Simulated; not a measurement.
**Is this CdS2 structure a true minimum?**

The cell was found from a proposed guess, not taken from experiment.

Level of theory: DFT PBE, scalar-relativistic, plane waves, PAW. Cutoff 420 eV; k points 4×4×4 on the computed 12-atom cell (Γ-centred); Gaussian smearing, width 0.02 eV; no spin polarisation.

The cell below (12 atoms, space group Pa-3 (No. 205)) is relaxed within its symmetry.

```yaml
crystal:
  lattice:
    - [6.40268, 0.00000, 0.00000]
    - [0.00000, 6.40268, 0.00000]
    - [0.00000, 0.00000, 6.40268]
  atoms:
    - { symbol: Cd, position: [0.00000, 0.50000, 0.50000] }
    - { symbol: Cd, position: [0.50000, 0.00000, 0.50000] }
    - { symbol: Cd, position: [0.50000, 0.50000, 0.00000] }
    - { symbol: Cd, position: [0.00000, 0.00000, 0.00000] }
    - { symbol: S, position: [0.90555, 0.09445, 0.59445] }
    - { symbol: S, position: [0.09445, 0.90555, 0.40555] }
    - { symbol: S, position: [0.09445, 0.59445, 0.90555] }
    - { symbol: S, position: [0.90555, 0.40555, 0.09445] }
    - { symbol: S, position: [0.59445, 0.90555, 0.09445] }
    - { symbol: S, position: [0.40555, 0.09445, 0.90555] }
    - { symbol: S, position: [0.59445, 0.59445, 0.59445] }
    - { symbol: S, position: [0.40555, 0.40555, 0.40555] }
```

For the test it was strained at random (σ = 1.5 % a component), the atoms were moved at random (σ = 0.10 Å), and all was relaxed again on a coarse 2×2×2 mesh (in the run’s order of axes) with 0.10 eV smearing, with no symmetry imposed.

Problem. Does it come back?

Solution. It returns, within 1 meV/atom of the unmoved cell on that mesh and with the same symmetry when read at 0.1 Å. So it is stable against the distortions that fit this cell and that this random move excites. Modes that don't fit the cell aren't tested.

Wall-clock times with 12 atoms in the input, where recorded: PBE single point, 7 s; PBE cell relaxation (2 runs), 83 to 93 s each. They ran on one thread of Intel Xeon at 2.5 GHz (Skylake/Cascade Lake). Launch command: `dft run input.yaml --threads 1 --pin off --max-ram 2560MiB --backend cpu --events-out ev --progress --plain --runs-dir out`. Each time covers all that its run computed. The hosts were shared, and the program was a development build.
